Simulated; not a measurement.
KBr built on the zincblende prototype, relaxed with r2SCAN, was run in a plane-wave code under altered settings. All numbers are computed, without spin polarisation but where a row says otherwise.

```
K Br
1.0
     0.00000    3.68830    3.68830
     3.68830    0.00000    3.68830
     3.68830    3.68830    0.00000
K Br
1 1
Cartesian
  0.0000 0.0000 0.0000
  1.8441 1.8441 1.8441
```

The base run's other keys:
```yaml
kpoints:
  mp_grid: { grid: [4, 4, 4] }
hamiltonian:
  xc: hse06
scf:
  occupations: { method: fixed }
  n_extra_bands: 4
```

It takes 10 iterations with 1917 plane waves at 420 eV and 8 k points, and leaves a mean stress of +0.15 GPa. The gap over this mesh is 5.392 eV. It ran on 4 threads of Intel(R) Xeon(R) Platinum 8488C (Sapphire Rapids) (shared host).

Outcomes, with energy and stress as changes against the base:

| setting | outcome | ΔF (meV/atom) | Δ mean stress (GPa) | gap on the mesh (eV) | iterations | wall time |
| --- | --- | --- | --- | --- | --- | --- |
| hamiltonian.xc: wpbeh | converged | – | 0.0 | 5.357 | 10 | 7.9 s |
| PBE hybrid, exx coeff 0.4, omega 0.5 1/Å | converged | – | -0.1 | 5.163 | 10 | 8.8 s |
| scf.exx.max_outer_iter: 2 | converged | 0.0 | 0.0 | 5.392 | 13 | 8.1 s |
| PBE hybrid, exx coeff 1.5, unscreened | refused | – | – | – | – | 0.02 s |
| hamiltonian.pseudopotentials: ultrasoft | refused | – | – | – | – | 0.01 s |
| basis.ecutrho_ratio: 12 | converged | 0.0 | 0.0 | 5.392 | 10 | 14 s |

A dash marks a value that wasn't obtained or can't be compared. Stress is positive in compression. The base took 8.3 s.

- hamiltonian.xc: wpbeh. The mean stress moves by 0.0 GPa and the gap on the mesh by -0.035 eV (to 5.357). It's another functional on the same cell, so totals aren't comparable.
- PBE hybrid, exx coeff 0.4, omega 0.5 1/Å. That is 40 % exact exchange, screened with ω = 0.5 1/Å, against HSE06's 25 % screened at 0.208 1/Å. The mean stress moves by -0.1 GPa and the gap on the mesh by -0.229 eV (to 5.163). Totals of different functionals aren't comparable.
- PBE hybrid, exx coeff 1.5, unscreened. The program doesn't start. Error: invalid value for `hamiltonian.xc.exx.coeff`: must be finite and in (0, 1]; got 1.5
- hamiltonian.pseudopotentials: ultrasoft. It is rejected at once. Error: YAML parse error: line 13 column 29: unknown variant `uspp`, expected one of nc, nc_fr, paw, paw_fr, all_electron

Within 1 meV an atom, 0.1 GPa and 0.005 eV of the base stay: scf.exx.max_outer_iter: 2; basis.ecutrho_ratio: 12.

The runs are scalar-relativistic, without spin-orbit coupling.

The stress of a hybrid is loosely converged in these runs.

The meshes of the hybrids are coarse, so their gaps aren't converged to the digits shown.
